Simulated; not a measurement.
Theory: DFT PBE, scalar-relativistic, plane waves, PAW. Cutoff 420 eV, Γ-centred meshes of about 0.25 Å⁻¹ or finer for metals and 0.3 Å⁻¹ for insulators (2π included), Gaussian smearing. No spin polarisation.

Structures of P4C, relaxed with PBE:

#1. Space group C2/m (No. 12), monoclinic, a = 26.175 Å, b = 3.117 Å, c = 5.543 Å, β = 97.9°. P on its first site is surrounded by 2 C at 1.90 Å and 1 P at 2.27 Å; P on its second site is surrounded by 3 P at 2.22–2.27 Å; P on its third site has 3 P at 2.22–2.27 Å; around C lie 1 C at 1.36 Å and 2 P at 1.90 Å; 1 more site not described.

#2. Space group I-4 (No. 82), tetragonal, a = 5.382 Å, c = 5.864 Å. P has 1 C at 1.94 Å and 3 P at 2.28–2.38 Å; around C lie 4 P at 1.94 Å.

With PBE the energies per atom relative to #1 are: #2 +402 meV.

Problem. Does r2SCAN, as single points on these cells at 500 eV, keep the order?

Solution. The order stays #1 < #2.

| cell | group | coarse PBE screen (meV/atom, to 10) | PBE, fine mesh (meV/atom) | r2SCAN at the PBE cell (meV/atom) | r2SCAN pressure (GPa) | gap PBE (eV) | gap r2SCAN (eV) |
| --- | --- | --- | --- | --- | --- | --- | --- |
| #1 | C2/m | 0 | 0 | 0 | -1.3 | 1.31 | 1.50 |
| #2 | I-4 | 390 | 402 | 430 | -1.6 | 0.36 | 0.44 |

Energies count from #1, gaps are read on the mesh, and pressure is positive in compression.

Even the lowest cell shown lies +0.22 eV/atom against the elements' standard structures at this level. Weakly bound directions are ill-defined at this level, which has no dispersion term (C2/m), and this can change margins and order among such cells. Kohn–Sham gaps at this level usually fall short of measured ones. Small gaps are read on the mesh alone, and bands can cross between its points. With atoms moved at random, #1 came back. #2 had no clear such test and can be a saddle point.

Wall times with 5 to 10 atoms in the input, where recorded: r2SCAN single point (2 runs), 20 to 77 s each; PBE cell relaxation (2 runs), 78 s to 9.8 min each. They ran on one thread of Intel Xeon 6975P-C (Granite Rapids). Launch command: `dft run input.yaml --threads 1 --pin off --max-ram 2560MiB --backend cpu --events-out ev --progress --plain --runs-dir out`. Each time covers all that its run computed. The hosts were shared, so the times are rough. The program was a development build.
